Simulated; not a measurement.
This Si2P3 structure is the end of a relaxation. The cell was found from a proposed guess, not taken from experiment.

Method: DFT PBE, scalar-relativistic, plane waves, PAW. Cutoff 420 eV, Γ-centred mesh, Gaussian smearing, no spin polarisation.

```cif
data_structure
_symmetry_space_group_name_H-M 'P 1'
_symmetry_Int_Tables_number 1
_cell_length_a 7.8906
_cell_length_b 7.8906
_cell_length_c 7.8906
_cell_angle_alpha 26.166
_cell_angle_beta 26.166
_cell_angle_gamma 26.166
_cell_volume 84.17
loop_
_atom_site_label
_atom_site_type_symbol
_atom_site_fract_x
_atom_site_fract_y
_atom_site_fract_z
_atom_site_occupancy
Si1 Si 0.47292 0.47292 0.47292 1
Si2 Si 0.29167 0.29167 0.29167 1
P1 P 0.57087 0.57087 0.57087 1
P2 P 0.76027 0.76027 0.76027 1
P3 P 0.01443 0.01443 0.01443 1
```

The zero of energy is the elements' standard structures at the same level; no fitted shifts are applied. The references include black phosphorus.

**Question.** Find its symmetry and describe it.

**Answer.** R3m (No. 160). Conventional cell: a = 3.572 Å, c = 22.849 Å. Si on its first site is surrounded by 4 P at 2.24–2.31 Å; Si on its second site is surrounded by 6 P at 2.40–2.43 Å; P on its first site is surrounded by 1 Si at 2.24 Å and 3 Si at 2.40 Å; P on its second site is surrounded by 3 Si at 2.31 Å and 3 P at 2.74 Å; 1 more site not described.

**Question.** What is its formation energy per atom?

**Answer.** +0.04 eV/atom. A positive value: parting into the elements would lower its energy.

**Question.** Is it a metal?

**Answer.** Yes, bands cross the Fermi level on the 12×12×12 mesh.

The last run used a 12×12×12 mesh for its 5-atom cell and Gaussian smearing of 0.10 eV. The k mesh leaves some 4 meV/atom of noise in the energy of each metallic cell. Weakly bound directions are ill-defined at this level, which has no dispersion term. An odd number of electrons in the primitive cell allows no gap without spin; a larger cell or a magnetic state could open one. The cell is a metal run without spin; a magnetic state may lie lower. The reference form of P is held partly by dispersion forces, which this level lacks. Symmetry constrained the relaxation, so the result can be a saddle point. Another cell of the same search, in P-3m1, lies 139 meV/atom lower, so this cell isn't the stable form at this level.

Time and hardware: 3 of the runs behind this (PBE cell relaxation; inputs of 5 to 10 atoms) needed 49 s to 3.3 min of wall time each, on one thread of Intel Xeon at 2.5 GHz (Skylake/Cascade Lake). Launch command: `dft run input.yaml --threads 1 --pin off --max-ram 2560MiB --backend cpu --events-out ev --progress --plain --runs-dir out`. The hosts were shared with other jobs. The program was a development build.
